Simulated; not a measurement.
Level of theory: DFT PBE, scalar-relativistic, plane waves, PAW. Cutoff 420 eV, Γ-centred meshes of about 0.25 Å⁻¹ or finer for metals and 0.3 Å⁻¹ for insulators (2π included), Gaussian smearing. No spin polarisation.

A search over trial structures of Ta2SN4 gave this relaxed cell.

```cif
data_structure
_symmetry_space_group_name_H-M 'P 1'
_symmetry_Int_Tables_number 1
_cell_length_a 4.8253
_cell_length_b 4.8288
_cell_length_c 5.7480
_cell_angle_alpha 100.871
_cell_angle_beta 100.574
_cell_angle_gamma 96.124
_cell_volume 127.90
loop_
_atom_site_label
_atom_site_type_symbol
_atom_site_fract_x
_atom_site_fract_y
_atom_site_fract_z
_atom_site_occupancy
Ta1 Ta 0.25745 0.77623 0.52724 1
Ta2 Ta 0.77195 0.29141 0.52552 1
S1 S 0.91350 0.80168 0.85846 1
N1 N 0.98589 0.46731 0.33129 1
N2 N 0.02331 0.04384 0.69856 1
N3 N 0.45605 0.00921 0.35980 1
N4 N 0.59185 0.61031 0.69912 1
```

Question: Does it survive phonon and random-displacement tests?

Answer: As far as tested, yes. The phonons at Γ show no imaginary mode. After random moves of the atoms it relaxes back. Other q points weren't tested. The optical modes at Γ run from 100 to 882 cm⁻¹ without the long-range field that lifts LO modes in polar insulators. Around Ta on its first site lie 2 N at 1.90 Å, 2 N at 2.04–2.05 Å, 1 S at 2.74 Å and 1 Ta at 3.13 Å; Ta on its second site has 2 N at 1.90 Å, 2 N at 2.04–2.05 Å, 1 S at 2.75 Å and 1 Ta at 3.13 Å; around S lie 2 N at 1.72 Å and 2 Ta at 2.74–2.75 Å; around N on its first site lie 2 Ta at 1.90 Å; 3 more sites not described.

Weakly bound directions are ill-defined at this level, which has no dispersion term. Spin–orbit coupling, which can matter for Ta, is left out.

Wall-clock times, where recorded: PBE cell relaxation (7 atoms), 12 min on one thread; PBE phonon run, 15 min on 3 threads. They ran on Intel Xeon at 2.5 GHz (Skylake/Cascade Lake). Launch command of the longer: `dft run input.yaml --threads 3 --pin off --max-ram 7680MiB --backend cpu --events-out ev --progress --plain --runs-dir out`. This isn't a like-for-like benchmark. The hosts were shared, and the program was a development build.
